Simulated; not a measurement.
Input and output of a single-point calculation on a free-standing buckled honeycomb monolayer of As (PBE). The cell was relaxed with r2SCAN and then strained (in-plane biaxial +3.0 %), with the atoms relaxed again with r2SCAN; k points keep the names of the unstrained zone.

The input:
```yaml
crystal:
  lattice:
    - [3.6821484049, 0.0, 0.0]
    - [-1.8410742024, 3.1888340591, 0.0]
    - [0.0, 0.0, 26.4156438]
  atoms:
    - { symbol: As, position: [0.3333333333, 0.6666666667, 0.3211101665] }
    - { symbol: As, position: [0.6666666667, 0.3333333333, 0.3719572461] }
  periodic: [true, true, false]
kpoints:
  mp_grid: { grid: [12, 12, 1] }
  band_path:
    path:
      - [0.0, 0.0, 0.0]
      - [0.5, 0.0, 0.0]
      - [0.3333333333, 0.3333333333, 0.0]
      - [-0.114583, 0.229167, 0.0]
    npoints: 1
hamiltonian:
  xc: pbe
scf:
  occupations: { method: fermi_dirac, width: 0.02 }
  n_extra_bands: 4
output:
  forces: true
  stress: true
  eigenvalues: true
```

Run as `dft run input.yaml --threads 2 --pin off --max-ram 20275MiB --backend cpu --events-out ev --progress --plain --runs-dir out`. It took 2.9 s on 2 threads of AMD EPYC 7R13 Processor (Zen 3) (shared host), load about 3.5 per core; peak host memory 0.71 GiB.

The output, standing remarks left out:
```
Functional definition: PBE
Crystal: 2 atoms, lattice volume = 310.166 Å³
Basis set: ecut = 420 eV, 6077 PW (Γ)
Bands: 19, of which v1, the nominal top of the filled ones, is band 15 counted from 1 (14 counted from 0)
Symmetry: 12 space group operations
Space group: P-3m1 (ITA 164)
k-points: 19 of 144
preconditioner: auto → none  [insulator: Δε(μ)=1.664 eV  σ=0.020 eV  ℏωp=6.7 eV]
Free energy (F): -9712.245796 eV
Fermi energy:    -4.750152 eV
--- Forces (eV/Å), atoms counted from 1 ---
  atom   1  As      0.00000      0.00000    -0.33460
  atom   2  As      0.00000      0.00000      0.33460
--- 2D stress c σ (N/m, compression-positive) ---
       -0.972455       0.000000       0.000000
        0.000000      -0.972455       0.000000
        0.000000       0.000000       0.000000
  P = ½ c Tr σ = -0.9725 N/m
--- Band table (eV; the first three rows and the last of 19) ---
  k-point 0: bands = […, -40.4409, -18.7404, -12.4147, -5.7443, -5.7443, -5.7005, -3.9505, -2.1526, -2.1526, -0.5124]
  k-point 1: bands = […, -40.4411, -18.6532, -12.4220, -6.5740, -5.9314, -5.6686, -3.2883, -2.2713, -1.9444, -0.4005]
  k-point 2: bands = […, -40.4414, -18.3944, -12.4950, -7.7543, -6.3519, -5.6158, -3.3595, -1.6638, -1.5112, -0.0988]
  k-point 18: bands = […, -40.4448, -15.4000, -15.4000, -9.7267, -7.3062, -7.3062, -3.1875, -0.8156, -0.8156, 2.5993]
```

The rows of the band table are 0: (0, 0, 0) = Γ, 1: (0, 0.083, 0), 2: (0, 1/6, 0), 18: (1/3, 1/3, 0) = K.

Levels at the listed points, from bands.tsv (eV from the Fermi energy, bands near the gap, counted from 0):
```tsv
# k_distance	band_10	band_11	band_12	band_13	band_14	band_15	band_16	band_17	band_18
# fermi_ev = -4.750152
# [0, 0, 0] at k_distance = 0.000000
# [0.5, 0, 0] at k_distance = 0.985185
# [0.3333333333, 0.3333333333, 0] at k_distance = 1.553982
# [-0.114583, 0.229167, 0] at k_distance = 2.555073
# levels_relative_to = fermi_ev
0.000	-13.990	-7.665	-0.994	-0.994	-0.950	0.800	2.598	2.598	4.238
0.985	-11.712	-9.804	-3.934	-2.735	-2.085	1.145	2.687	3.805	5.743
1.554	-10.650	-10.650	-4.977	-2.556	-2.556	1.563	3.935	3.935	7.349
2.555	-13.502	-7.815	-3.275	-2.086	-0.847	2.055	2.332	3.748	4.828
```
In order the rows are Γ, M, K, Γ–K (0.34).

PBE gives an indirect gap of 1.65 eV, from Γ–K (0.34 of the way from Γ) to Γ; the least direct gap is 1.75 eV at Γ. With the atoms held, the mean in-plane stress is -0.97 N/m (compression positive). The largest force is 0.33 eV/Å.

The calculation is spin-unpolarised, and the structure need not be a phase that has been made.

Spin-orbit coupling is left out.
